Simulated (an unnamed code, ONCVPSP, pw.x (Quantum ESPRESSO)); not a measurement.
From atom to crystal: ONCV potential for Mo (Z = 42)

ONCVPSP 4.0.1.1 (patched build) input, shortened (lines: element, Z, core and valence counts, functional; n l f; lmax; l rc ep ncon nbas qcut; lloc lpopt rc5 dvloc0; l nproj debl; icmod fcfact rcfact), PBE, scalar-relativistic:

```
  Mo 42.00    8    2        4      upf
    1    0    2.00
    2    0    2.00
    2    1    6.00
    3    0    2.00
    3    1    6.00
    3    2   10.00
    4    0    2.00
    4    1    6.00
    4    2    5.00
    5    0    1.00
    2
    0    2.94    0.00    4    8    2.60
    1    2.40    0.35    5   10    2.80
    2    2.15    0.00    4    9    7.30
    4    5    1.75    0.00
    0    2    4.00
    1    2    2.10
    2    2    1.70
    3    5.75    1.50
```

Atomic tests: cutoffs needed: 17 Ha and 20 Ha (the cutoffs (Ha) at which the residual kinetic energy of the hardest occupied pseudo-wave falls to 1 and 0.1 mHa per electron) The cutoffs count occupied waves only; projector 2 of the p channel, the hardest unoccupied one, needs 73 Ha at the loose tolerance.; ghost test: no bound ghost flagged; GHOST(+) flagged for p at 64.8 eV, p at 218.3 eV, p at 521.5 eV; configuration tests: 2 of 4 tests not solved or not reliable.

Crystal test: fcc Mo in pw.x 7.5, no spin, 14³ k-points, Fermi–Dirac smearing 0.01 Ry, cutoffs 50/200 Ry. The reference is all-electron LAPW (unnamed code) with the same functional, mesh and smearing; V0 and B0 come from Birch–Murnaghan fits to the pressures at five volumes. Errors are pseudo minus all-electron; Δ is the rms difference of the E(V) curves that follow from these fits, minima aligned, over ±6 % about the mean V0. Mesh and smearing are coarse, so the numbers serve the comparison and aren't converged zero-temperature values; the lattice is a test structure that the element need not adopt.

All-electron: a0 = 4.005 Å (V0 = 16.06 Å³/atom), B0 = 235.3 GPa.

Problem. How far does the potential miss the all-electron equation of state?

Solution. mean pressure error (GPa): -4.84; a0 (Å): 3.976; a0 error (%): -0.72; B0 error (%): -5.1; Δ (meV/atom): 17.7. The largest radius (2.94 bohr) exceeds half the bond length (2.67 bohr), so the spheres overlap, which is one possible source of error among others. This is a poor potential for the solid. Atomic configuration tests: 2 of 4 tests not solved or not reliable.

```csv
V (Å³/atom),P all-electron (GPa),P pseudo (GPa)
15.226,13.93,7.44
15.626,6.76,1.21
16.027,0.44,-4.29
16.428,-5.13,-9.16
16.828,-10.04,-13.48
```

Problem. At the middle volume, how do free energy and pressure move when the wave cutoff is lowered (ecutrho kept at four times it)?

Solution.

```tsv
cutoff (Ry)	shift of F (meV/atom)	shift of P (GPa)
22	+2691.9	-78.61
30	+472.6	-15.35
40	+72.0	-3.96
```

The run at the middle volume (104 k-points, 11 iterations) took about 18 s on one core of a shared host (Neoverse-N1, 64 threads, 124 GiB, load 54).
